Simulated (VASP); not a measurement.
# Si3H3C in VASP: settings compared, part 2 of 2

VASP 6.6.1. The steps go on from the part before.

**4. Relaxation of the atoms, PBE+D3(BJ)**

Input file INCAR:

```
SYSTEM = Si3H3C
ALGO     = Fast           ! electronic algorithm
EDIFF    = 1E-7           ! SCF threshold, eV
EDIFFG   = -0.01          ! ionic threshold
ENCUT    = 520            ! plane-wave cutoff, eV
GGA      = PE             ! functional
IBRION   = 2              ! ionic algorithm
ISIF     = 2              ! what is computed and relaxed
ISMEAR   = -1             ! smearing method
IVDW     = 12             ! dispersion correction
KPAR     = 4            
LASPH    = .TRUE.         ! aspherical terms in the spheres
LCHARG   = .FALSE.        ! write CHGCAR
LREAL    = .FALSE.        ! projectors in reciprocal space
LWAVE    = .FALSE.        ! write WAVECAR
NELM     = 80             ! most SCF steps
NSW      = 60             ! ionic steps
PREC     = Accurate       ! precision mode
SIGMA    = 0.05           ! smearing width, eV
```

Input file KPOINTS:

```
k-points
0
G
  6 6 1
  0 0 0
```

Input file POSCAR:

```
Si3H3C
1.0
    3.8402969300      0.0000000000      0.0000000000
   -1.9201484600      3.3257947000      0.0000000000
    0.0000000000      0.0000000000     23.6350759500
Si C H
6 2 6
Direct
    0.0000000000      0.0000000000      0.3507498800
    0.6666666700      0.3333333300      0.3839165700
    0.6666666700      0.3333333300      0.4834166500
    0.3333333300      0.6666666700      0.5165833500
    0.3333333300      0.6666666700      0.6160834300
    0.0000000000      0.0000000000      0.6492501200
    0.0000000000      0.0000000000      0.7296391200
    0.0000000000      0.0000000000      0.2703608800
    0.3097004200      0.1548502100      0.7461400200
    0.8451497900      0.1548502100      0.7461400200
    0.8451497900      0.6902995800      0.7461400200
    0.1548502100      0.3097004200      0.2538599800
    0.6902995800      0.8451497900      0.2538599800
    0.1548502100      0.8451497900      0.2538599800
```

Potentials or basis: VASP PAW PBE potentials, release 64 (Si, C, H).

Started as:

```
cat potpaw_PBE.64/Si/POTCAR potpaw_PBE.64/C/POTCAR potpaw_PBE.64/H/POTCAR > POTCAR
mpirun -np 4 vasp_std > vasp.out
```

OUTCAR:

```text
SYSTEM = Si3H3C
   EDIFF = 1E-7
   EDIFFG = -0.01
   ENCUT = 520
   GGA = PE
   IBRION = 2
   ISIF = 2
   ISMEAR = -1
   IVDW = 12
   LASPH = .TRUE.
   LREAL = .FALSE.
   NELM = 80
   NSW = 60
   PREC = Accurate
 IVDW          = 12

 ion  position               nearest neighbor table
   1  0.000  0.000  0.351-   8 1.90   2 2.35   2 2.35   2 2.35
   2  0.667  0.333  0.384-   1 2.35   3 2.35   1 2.35   1 2.35
   3  0.667  0.333  0.483-   2 2.35   4 2.35   4 2.35   4 2.35
   4  0.333  0.667  0.517-   5 2.35   3 2.35   3 2.35   3 2.35
   5  0.333  0.667  0.616-   6 2.35   4 2.35   6 2.35   6 2.35
   6  0.000  0.000  0.649-   7 1.90   5 2.35   5 2.35   5 2.35
   7  0.000  0.000  0.730-  10 1.10  11 1.10   9 1.10   6 1.90
   8  0.000  0.000  0.270-  14 1.10  12 1.10  13 1.10   1 1.90
   9  0.310  0.155  0.746-   7 1.10
  10  0.845  0.155  0.746-   7 1.10
  11  0.845  0.690  0.746-   7 1.10
  12  0.155  0.310  0.254-   8 1.10
  13  0.690  0.845  0.254-   8 1.10
  14  0.155  0.845  0.254-   8 1.10

  LATTYP: Found a hexagonal cell.
 ALAT       =     3.8402969300
 C/A-ratio  =     6.1544917960

  Lattice vectors:

 A1 = (   3.8402969300,   0.0000000000,   0.0000000000)
 A2 = (  -1.9201484600,   3.3257947000,   0.0000000000)
 A3 = (   0.0000000000,   0.0000000000,  23.6350759500)

Analysis of symmetry for initial positions (statically):
=====================================================================
 Subroutine PRICEL returns:
 Original cell was already a primitive cell.

 Routine SETGRP: Setting up the symmetry group for a
 hexagonal supercell.

 Subroutine GETGRP returns: Found 12 space group operations
 (whereof 12 operations were pure point group operations)
 out of a pool of 24 trial point group operations.

The static configuration has the point symmetry D_3d.

Analysis of symmetry for dynamics (positions and initial velocities):
=====================================================================
 Subroutine PRICEL returns:
 Original cell was already a primitive cell.

 Routine SETGRP: Setting up the symmetry group for a
 hexagonal supercell.

 Subroutine GETGRP returns: Found 12 space group operations
 (whereof 12 operations were pure point group operations)
 out of a pool of 24 trial point group operations.

The dynamic configuration has the point symmetry D_3d.

 Subroutine INISYM returns: Found 12 space group operations
 (whereof 12 operations are pure point group operations),
 and found     1 'primitive' translations

----------------------------------------------------------------------------------------

                                     Primitive cell

  volume of cell :     301.8681

  direct lattice vectors                    reciprocal lattice vectors
     3.840296930  0.000000000  0.000000000     0.260396531  0.150340007  0.000000000
    -1.920148460  3.325794700  0.000000000     0.000000000  0.300680015  0.000000000
     0.000000000  0.000000000 23.635075950     0.000000000  0.000000000  0.042309997

  length of vectors
     3.840296930  3.840296928 23.635075950     0.300680015  0.300680015  0.042309997

  position of ions in fractional coordinates (direct lattice)
     0.000000000  0.000000000  0.350749880
     0.666666670  0.333333330  0.383916570
     0.666666670  0.333333330  0.483416650
     0.333333330  0.666666670  0.516583350
     0.333333330  0.666666670  0.616083430
     0.000000000  0.000000000  0.649250120
     0.000000000  0.000000000  0.729639120
     0.000000000  0.000000000  0.270360880
     0.309700420  0.154850210  0.746140020
     0.845149790  0.154850210  0.746140020
     0.845149790  0.690299580  0.746140020
     0.154850210  0.309700420  0.253859980
     0.690299580  0.845149790  0.253859980
     0.154850210  0.845149790  0.253859980

  ion indices of the primitive-cell ions
   primitive index   ion index
                 1           1
                 2           2
                 3           3
                 4           4
                 5           5
                 6           6
                 7           7
                 8           8
                 9           9
                10          10
                11          11
                12          12
                13          13
                14          14

----------------------------------------------------------------------------------------

 KPOINTS: k-points

Automatic generation of k-mesh.
 Grid dimensions read from file:
 generate k-points for:    6    6    1

 Generating k-lattice:

  Cartesian coordinates                     Fractional coordinates (reciprocal lattice)
     0.043399422  0.025056668  0.000000000     0.166666667  0.000000000  0.000000000
     0.000000000  0.050113336  0.000000000     0.000000000  0.166666667  0.000000000
     0.000000000  0.000000000  0.042309997     0.000000000  0.000000000  1.000000000

  Length of vectors
     0.050113336  0.050113336  0.042309997

  Shift w.r.t. Gamma in fractional coordinates (k-lattice)
     0.000000000  0.000000000  0.000000000

 Subroutine IBZKPT returns following result:
 ===========================================

 Found      7 irreducible k-points:

 Following reciprocal coordinates:
            Coordinates               Weight
  0.000000  0.000000  0.000000      1.000000
  0.166667  0.000000  0.000000      6.000000
  0.333333  0.000000  0.000000      6.000000
  0.500000  0.000000  0.000000      3.000000
  0.166667  0.166667  0.000000      6.000000
  0.333333  0.166667  0.000000     12.000000
  0.333333  0.333333  0.000000      2.000000
   k-points           NKPTS =      7   k-points in BZ     NKDIM =      7   number of bands    NBANDS=     27
   number of dos      NEDOS =    301   number of ions     NIONS =     14
   total plane-waves  NPLWV = 162000
   dimension x,y,z NGX =    30 NGY =   30 NGZ =  180
   dimension x,y,z NGXF=    60 NGYF=   60 NGZF=  360
   ions per type =               6   2   6
   NGX,Y,Z   is equivalent  to a cutoff of  12.99, 12.99, 12.66 a.u.
   NGXF,Y,Z  is equivalent  to a cutoff of  25.97, 25.97, 25.32 a.u.
 SYSTEM =  Si3H3C
   PREC   = accura    normal or accurate (medium, high low for compatibility)
   ISTART =      0    job   : 0-new  1-cont  2-samecut
   ICHARG =      2    charge: 1-file 2-atom 10-const
   ISPIN  =      1    spin polarized calculation?
   LNONCOLLINEAR =      F non collinear calculations
   LSORBIT =      F    spin-orbit coupling
   LASPH  =      T    aspherical Exc in radial PAW
   ENCUT  =  520.0 eV  38.22 Ry    6.18 a.u.   7.14  7.14 43.95*2*pi/ulx,y,z
   NELM   =     80;   NELMIN=  2; NELMDL= -5     # of ELM steps
   EDIFF  = 0.1E-06   stopping-criterion for ELM
   LREAL  =      F    real-space projection
   EDIFFG = -.1E-01   stopping-criterion for IOM
   NSW    =     60    number of steps for IOM
   IBRION =      2    ionic relax: 0-MD 1-quasi-New 2-CG
   NFREE  =      1    steps in history (QN), initial steepest desc. (CG)
   ISIF   =      2    stress and relaxation
   ISYM   =      2    0-nonsym 1-usesym 2-fastsym
   POTIM  = 0.5000    time-step for ionic-motion
   TEBEG  =    0.0;   TEEND  =   0.0 temperature during run
   PSTRESS=    0.0 pullay stress
   NELECT =      38.0000    total number of electrons
   NUPDOWN=      -1.0000    fix difference up-down
   EMIN   =  10.00;   EMAX   =-10.00  energy-range for DOS
   EFERMI =   0.00;   METHOD = LEGACY
   ISMEAR =    -1;   SIGMA  =   0.05  broadening in eV -4-tet -1-fermi 0-gaus
   EFERMI_NEDOS =   21; number of points for ismear=-14 and -15
   IALGO  =     68    algorithm
   IMIX   =      4    mixing-type and parameters
     AMIX     =   0.40;   BMIX     =  1.00
     AMIX_MAG =   1.60;   BMIX_MAG =  1.00
  volume/ion in A,a.u.               =      21.56       145.51
  Fermi-wavevector in a.u.,A,eV,Ry     =   0.820472  1.550467  9.159086  0.673174
  Thomas-Fermi vector in A             =   1.931460
   LORBIT       =      0    0 simple, 1 ext, 2 COOP (PROOUT), +10 PAW based schemes
   GGA     = PE    functional components
   LHFCALC =     F    Hartree Fock is set to
   AEXX    =    0.0000 exact exchange contribution
   IVDW    =    12    specifies the selected vdW correction
   LEPSILON=     F    determine dielectric tensor
   LRPA    =     F    only Hartree local field effects (RPA)
 conjugate gradient relaxation of ions
 non-spin polarized calculation
 RMM-DIIS sequential band-by-band and
  energy-cutoff  :      520.00
  volume of cell :      301.87
 maximum number of plane-waves:      8187
 NGX is ok and might be reduce to    30
   NGX = 15   NGY = 15   NGZ = 87

--------------------------------------- Ionic step        1  -------------------------------------------

 number of electron      38.0000001 magnetization

 Free energy of the ion-electron system (eV)
  ---------------------------------------------------
  ext. energy  EPLUGINS =         0.00000000
  ---------------------------------------------------
  free energy    TOTEN  =       -72.68365247 eV

  energy without entropy =      -72.68364746  energy(sigma->0) =      -72.68364997

------------------------ aborting loop because EDIFF is reached ----------------------------------------

 Edisp (eV)   -2.05786

 E8    (eV) :    -0.7989
[... 355 lines left out ...]
--------------------------------------- Ionic step        8  -------------------------------------------

 number of electron      38.0000002 magnetization

 Free energy of the ion-electron system (eV)
  ---------------------------------------------------
  ext. energy  EPLUGINS =         0.00000000
  ---------------------------------------------------
  free energy    TOTEN  =       -72.68881669 eV

  energy without entropy =      -72.68881121  energy(sigma->0) =      -72.68881395

 E-fermi :   1.2386     XC(G=0):  -5.6007

 val. band max:        0.7362714175   @ k =   0.0000   0.0000   0.0000
 cond. band min:       1.7631046472   @ k =   0.5000   0.0000   0.0000
 fundamental gap:      1.0268332297
 Fermi energy:         1.2385763294

 k-point     1 :       0.0000    0.0000    0.0000
  band No.  band energies     occupation
      1     -13.0140      2.00000
      2     -13.0117      2.00000
      3     -10.7562      2.00000
      4      -9.8860      2.00000
      5      -9.0506      2.00000
      6      -5.5366      2.00000
[... 244 lines left out ...]
  FREE ENERGIE OF THE ION-ELECTRON SYSTEM (eV)
  ---------------------------------------------------
  free  energy   TOTEN  =       -74.7472993170 eV

  energy  without entropy=      -74.7472938398  energy(sigma->0) =      -74.74729658

 reached required accuracy - stopping structural energy minimisation
```

Wall time 2.7 min (4 MPI ranks of Intel Xeon Platinum 8488C (Sapphire Rapids), shared host); peak memory 0.47 GiB.

What came out:

* Free energy: -74.7473 eV
* Energy gained by relaxing: 0.4 meV/atom
* Ionic steps: 8
* Largest force after relaxing: 0.005 eV/Å
* Band gap on the k mesh: 1.03 eV, indirect (least direct gap 1.64 eV)
* Dispersion energy per atom: -0.147 eV

Forces on the atoms (eV/Å):
```
Si   0.000  0.000 -0.002
Si   0.000  0.000  0.005
Si   0.000  0.000  0.002
Si   0.000  0.000 -0.002
Si   0.000  0.000 -0.005
Si   0.000  0.000  0.002
C    0.000  0.000 -0.001
C    0.000  0.000  0.001
H    0.001  0.001 -0.002
H   -0.001  0.001 -0.002
H    0.000 -0.002 -0.002
H    0.000  0.002  0.002
H   -0.001 -0.001  0.002
H    0.001 -0.001  0.002
```

The path:
| step | energy change (eV) | largest force (eV/Å) | pressure (GPa) |
| --- | --- | --- | --- |
| 1 | 0.0000 | 0.2027 | -0.02 |
| 2 | 0.0013 | 0.4271 | 0.30 |
| 3 | -0.0040 | 0.0916 | 0.12 |
| 4 | -0.0052 | 0.0377 | 0.15 |
| 5 | -0.0055 | 0.0512 | 0.18 |
| 6 | -0.0058 | 0.0177 | 0.15 |
| 7 | -0.0058 | 0.0161 | 0.15 |
| 8 | -0.0058 | 0.0053 | 0.15 |

Final structure:
```xyz
14
Lattice="3.8403 0.0000 0.0000 -1.9201 3.3258 0.0000 0.0000 0.0000 23.6351" Properties=species:S:1:pos:R:3 pbc="T T T"
Si    0.0000    0.0000    8.2986
Si    1.9201    1.1086    9.0830
Si    1.9201    1.1086   11.4278
Si    0.0000    2.2172   12.2073
Si    0.0000    2.2172   14.5520
Si    0.0000    0.0000   15.3365
C     0.0000    0.0000   17.2443
C     0.0000    0.0000    6.3908
H     0.8854    0.5112   17.6384
H     2.9549    0.5112   17.6384
H     1.9201    2.3034   17.6384
H     0.0000    1.0224    5.9967
H     1.0347    2.8146    5.9967
H    -1.0347    2.8146    5.9967
```

Expect the measured gap to be larger: semilocal functionals such as PBE lack the derivative discontinuity.

**5. Overview**

```csv
level,gap on the mesh (eV),largest force (eV/Å)
r2SCAN,1.25,0.01
PBEsol,0.91,0.01
PBE+D3(BJ),1.03,0.01
```

Alike in all rows: task relaxation of the atoms; potentials or basis VASP PAW PBE potentials, release 64 (Si, C, H); no spin polarisation; cell atoms relaxed; k mesh 6 × 6 × 1; cutoff (eV) 520; smearing fermi-dirac 0.05 eV.

Caveats: the PAW data sets were made with another functional, which shifts forces and pressure a little (some runs).

Absolute energies hang on the potentials; compare differences alone.
